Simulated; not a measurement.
# TaAs (rocksalt): a single-point run

The task is a single-point run on TaAs (rocksalt). The structure is shown as the input types it.

Program: an electronic-structure code. Level of theory: DFT r2SCAN, scalar-relativistic, plane waves, PAW. These are calculated values, not measurements.

1 further run of the same task is left out (set aside as unsound or not needed). Runs told in other sessions of the task aren't counted.

## Step 1: The structure to begin with

Symmetry: Fm-3m, No. 225, cubic system. Conventional cell: a = 5.239 Å, b = 5.239 Å, c = 5.239 Å, α = 90.00°, β = 90.00°, γ = 90.00°. Ta (site symmetry m-3m) is surrounded by 6 As at 2.62 Å. As (site symmetry m-3m) has 6 Ta at 2.62 Å in its first shell of neighbours.

Structure file:

```xyz
2
Lattice="0.0000 2.6193 2.6193 2.6193 0.0000 2.6193 2.6193 2.6193 0.0000" Properties=species:S:1:pos:R:3 pbc="T T T"
Ta    2.6193    2.6193    2.6193
As    0.0000    0.0000    0.0000
```

## Step 2: Input and run

Input file input.yaml:

```yaml
crystal:
  lattice:
    - [0.0, 2.6192812653, 2.6192812653]
    - [2.6192812653, 0.0, 2.6192812653]
    - [2.6192812653, 2.6192812653, 0.0]
  atoms:
    - { symbol: Ta, position: [0.5, 0.5, 0.5] }
    - { symbol: As, position: [0.0, 0.0, 0.0] }
basis:
  ecutwfc: 500
  ecutrho_ratio: 4
kpoints:
  mp_grid: { grid: [12, 12, 12] }
hamiltonian:
  xc: r2scan
scf:
  occupations: { method: gaussian, width: 0.05 }
  max_iter: 75
output:
  forces: true
  stress: true
magnetization:
  spin_polarized: true
  initial_magnetization: 15
```

On the command line:

```console
$ dft run input.yaml --threads 2 --pin off --max-ram 2662MiB --backend cpu --events-out ev --progress --plain --runs-dir out
```

**Question.** How will this run end, and is anything wrong with its input?

The run converged and reported no error, with warnings (given moment on shells, seeded moment not kept). Its log warns: «where an SCF of this run starts from atoms to list the orders of its open shells, Ta (site 0, from 0) starts with 3.00 μB on its 5d shell ...»

In the input, magnetization.spin_polarized is true; magnetization.initial_magnetization is 15. A typed moment is only a start; here the run ends at the energy of the run without it (within 1 meV an atom), so the result stands.

No remedy is needed.

Of two timed runs behind this (inputs of 2 atoms), the shorter took 2.7 s of wall time and the longer 43 s, on 2 threads of Intel Xeon Platinum 8488C (Sapphire Rapids). Among them: r2SCAN single point, 2.7 s. The hosts were shared, so the times are rough. The program was a development build.
